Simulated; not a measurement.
Computed with an electronic-structure code, DFT PBE, scalar-relativistic, plane waves, PAW. All cells share a 420 eV cutoff and Γ-centred k meshes spaced at most about 0.3 Å⁻¹ (2π included). No spin polarisation in the final relaxations.

These are static total energies at zero pressure.

Two relaxed structures of Zn₃CdTe₄:

A.

```
Zn Cd Te
1.0
     4.43807    0.00000    0.00000
     0.00000    8.89850    0.00000
     0.00000    0.00000    6.29377
Zn Cd Te
3 1 4
Direct
  0.00000 0.75819 0.00030
  0.50000 0.00000 0.50089
  0.00000 0.24181 0.00030
  0.50000 0.50000 0.50080
  0.50000 0.76198 0.75948
  0.00000 0.00000 0.25757
  0.50000 0.23802 0.75948
  0.00000 0.50000 0.22118
```

B.

```
Zn Cd Te
1.0
     4.43188    0.00000    0.00000
    -2.21594    3.83812    0.00000
     0.00000    0.00000   14.64923
Zn Cd Te
3 1 4
Cartesian
  0.0000 2.5587 7.3272
  2.2159 1.2794 3.7679
  2.2159 1.2794 10.8767
  0.0000 2.5587 0.0505
  0.0000 2.5587 2.8978
  0.0000 2.5587 10.0106
  2.2159 1.2794 6.4522
  2.2159 1.2794 13.5516
```

Question: Which is lower in energy, and by how much?

Answer: A is lower, by 13 meV/atom. A has Zn and Cd ordered on zinc blende sites, space group Pmm2 (No. 25), 31.1 Å³/atom and a gap of 0.87 eV on its mesh; B has Zn and Cd ordered on wurtzite sites, space group P3m1 (No. 156), 31.1 Å³/atom and a gap of 0.77 eV. Counting Te atoms around Cd and Zn (those within 1.25 times the shortest such distance or 1.15 times the sum of covalent radii, 1.27 where that leaves under three), A and B both have Zn 4, Cd 4. Both come from invented guesses.

Spin–orbit coupling, which can matter for Te, is left out. Kohn–Sham gaps at this level usually fall short of measured ones. The missing spin–orbit coupling can work the other way here. With atoms moved at random, Pmm2 came back. Other cells relaxed within their symmetry can be saddle points.

Time and hardware: of two of the runs behind this (PBE cell relaxation; inputs of 8 atoms), the shorter took 65 s of wall time and the longer 3.6 min, on one thread of Intel Xeon 6975P-C (Granite Rapids). Launch command: `dft run input.yaml --threads 1 --pin off --max-ram 2560MiB --backend cpu --events-out ev --progress --plain --runs-dir out`. The hosts were shared, so the times are rough. The program was a development build.
